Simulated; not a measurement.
CrClO single point

Input file of the program:

```yaml
crystal:
  lattice:
    - [3.817163, 0.0, 0.0]
    - [0.0, 7.787013, 0.0]
    - [0.0, 0.0, 3.359104]
  atoms:
    - { symbol: Cr, position: [0.0, 0.097, 0.5] }
    - { symbol: Cr, position: [0.5, 0.903, 0.0] }
    - { symbol: Cl, position: [0.0, 0.305, 0.0] }
    - { symbol: Cl, position: [0.5, 0.695, 0.5] }
    - { symbol: O, position: [0.0, 0.917, 0.0] }
    - { symbol: O, position: [0.5, 0.083, 0.5] }
  symmetry: { tolerance: 0.0003 }
kpoints:
  mp_grid: { grid: [9, 5, 10], shift: [0, 0, 0] }
  band_path:
    path:
      - [0.0, 0.0, 0.0]
      - [0.0, 0.0, 0.5]
      - [0.5, 0.0, 0.5]
      - [0.5, 0.0, 0.0]
      - [0.0, 0.0, 0.0]
      - [0.0, 0.5, 0.0]
      - [0.0, 0.5, 0.5]
      - [0.5, 0.5, 0.5]
      - [0.5, 0.5, 0.0]
      - [0.0, 0.5, 0.0]
      - [0.0, 0.0, 0.5]
    npoints: 6
magnetization:
  spin_polarized: false
scf:
  occupations: { method: fermi_dirac }
  lower_state_search: "off"
  max_iter: 200
hamiltonian:
  pseudopotentials: { kind: paw }
  xc: pbe
basis:
  ecutwfc: 420
  fft_grid_basis: typed
output:
  forces: true
  stress: true
  eigenvalues: true
  bader: true
  populations: true
  elf: true
  write_potential: true
  volumetric_format: npy
  dos:
    e_range: [-12, 8]
    de: 0.05
    projected: { site_lists: { Cl: [Cl], Cr: [Cr], O: [O] } }
checkpoint:
  read: saved_state
```

The saved state is an earlier solution for the same cell, perhaps on another mesh. 

Parts of the output:

```
SCF iter   1: F=—  Δρ=2.04e-3  dr2=1.10e-3
SCF iter   2: F=—  Δρ=1.99e-3  dr2=1.28e-3
SCF iter   3: F=—  Δρ=3.30e-4  dr2=5.24e-5
SCF iter   4: F=—  Δρ=1.32e-4  dr2=1.12e-5
SCF iter   5: F=—  Δρ=5.64e-5  dr2=1.78e-6
SCF iter   6: F=—  Δρ=1.25e-5  dr2=1.12e-7
SCF iter   7: F=-10051.2470 eV  Δρ=3.87e-6  dr2=1.43e-8
Free energy (F): -10051.2470 eV
Harris-Foulkes:  -10051.2470 eV  (|F-HF|=4.87e-9)
Internal energy: -10050.9247 eV  (E = F + TS)
E sigma→0 (E₀):  -10051.0858 eV
Entropy (-TS):   -0.3222 eV (-53.706 meV/atom)
Fermi energy:    6.8794 eV
--- Per-component energies (eV) ---
  E_band       = -701.1673
  E_kinetic    = 1347.7559
  E_local      = -8223.8175  (includes V_loc(G=0)·N_el)
  E_nonlocal   = 310.7367
  E_hartree    = 3592.1123
  E_xc         = -636.0559
  E_vxc        = -781.8816  (∫ρ·V_xc dr)
  E_paw        = -4021.7394  (= ΣΔE_a)
  E_vpaw       = -538.1979  (= ΣTr[D̂ρ^β])
  E_aug_tail   = 0.0060  (compensation charges beyond the density's cutoff)
  E_ewald      = -2419.9229
  E_smearing   = -0.3222  (= −TS)
--- Forces (eV/Å), atoms counted from 1 ---
  atom   1  Cr     0.0000    -0.3724     0.0000
  atom   2  Cr     0.0000     0.3724     0.0000
  atom   3  Cl     0.0000    -0.3560     0.0000
  atom   4  Cl     0.0000     0.3560     0.0000
  atom   5  O      0.0000     0.6315     0.0000
  atom   6  O      0.0000    -0.6315     0.0000
--- Stress (GPa, compression-positive) ---
       -7.3641       0.0000       0.0000
        0.0000      -4.4376       0.0000
        0.0000       0.0000      -8.6236
  P = ⅓ Tr σ = -6.8084 GPa (-68.084 kbar)
--- Löwdin populations: 6 sites ---
  site symbol       q [e]
     0     Cr     13.0787
     1     Cr     13.0787
     2     Cl      7.1762
     3     Cl      7.1762
     4      O      6.6330
     5      O      6.6330
  spilling = 0.0042 (of n_electrons = 54.0000)
```

Origin: a known structure type with other elements, at an estimated volume, so it need not be a known compound. Caveats: no spin polarisation, so a magnetic state may lie lower.

The run behind this (6 atoms in its input) needed 66 s (wall time) on one thread (processor not recorded). The program was a development build.
